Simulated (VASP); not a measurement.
# Ta₆H: molecular dynamics with a thermostat, by thermostat

Ta₆H, slab, 14 atoms in the cell. PBE, molecular dynamics; PAW potentials Ta, H (PBE set).

| Thermostat | Mean temperature (K) | Rise of the mean potential energy above the start (meV/atom) | Electronic steps per ionic step after the first |
|---|---|---|---|
| friction on all atoms | 491 | -113.7 | 4.2 |
| friction on the molecule alone | 518 | -117.7 | 4.4 |
| Nose-Hoover on all atoms | 293 | -137.2 | 5.2 |

Limits: molecule and slab give off energy as they settle or react, and that heats the run; 146 fs of 14 atoms are too short for converged averages; the cell is only 5.4 Å across, so each atom moves in step with near copies of itself.

## Input of the first row

INCAR:
```
SYSTEM = Ta6H
  ALGO = Fast
  EDIFF = 1E-5
  ENCUT = 250
  GGA = PE
  IBRION = 0
  ISIF = 0
  ISMEAR = -1
  ISYM = 0
  KPAR = 2
  LANGEVIN_GAMMA = 20 20
  LASPH = .True.
  LCHARG = .False.
  LREAL = Auto
  LWAVE = .False.
  MDALGO = 3
  NCORE = 2
  NELM = 60
  NELMIN = 4
  NSW = 293
  POTIM = 0.5
  PREC = Normal
  RANDOM_SEED = 411764 0 0
  SIGMA = 0.05
  TEBEG = 300
  TEEND = 300
```

KPOINTS:
```
k-points
0
Monkhorst-Pack
  2 2 1
```

POSCAR:
```
Ta6H
1.0
    5.7202017150      0.0000000000      0.0000000000
   -1.9067339050      5.3930578966      0.0000000000
    0.0000000000      0.0000000000     22.6705251426
Ta H
12 2
Selective dynamics
Direct
    0.2500000000      0.2500000000      0.3528811066  F F F
    0.2500000000      0.7500000000      0.3528811066  F F F
    0.7500000000      0.2500000000      0.3528811066  F F F
    0.7500000000      0.7500000000      0.3528811066  F F F
    0.5000000000      0.5000000000      0.4558898617  T T T
    0.5000000000      0.0000000000      0.4558898617  T T T
    0.0000000000      0.5000000000      0.4558898617  T T T
    0.0000000000      0.0000000000      0.4558898617  T T T
    0.7500000000      0.7500000000      0.5588986167  T T T
    0.7500000000      0.2500000000      0.5588986167  T T T
    0.2500000000      0.7500000000      0.5588986167  T T T
    0.2500000000      0.2500000000      0.5588986167  T T T
    0.9166666667      0.5833333333      0.6550587183  T T T
    1.0441028534      0.5733211124      0.6550587183  T T T
```

Commands:
```
cat potpaw_PBE.64/Ta/POTCAR potpaw_PBE.64/H/POTCAR > POTCAR
mpirun -np 4 vasp_std > vasp.out
```

Changes of the last row against the first:
```
- MDALGO = 3
- LANGEVIN_GAMMA = 20 20
+ MDALGO = 2
+ SMASS = 0
```

VASP 6.6.1 took 806 s on 4 cores (Intel Xeon Platinum 8375C @ 2.90GHz (Ice Lake)), a shared host.
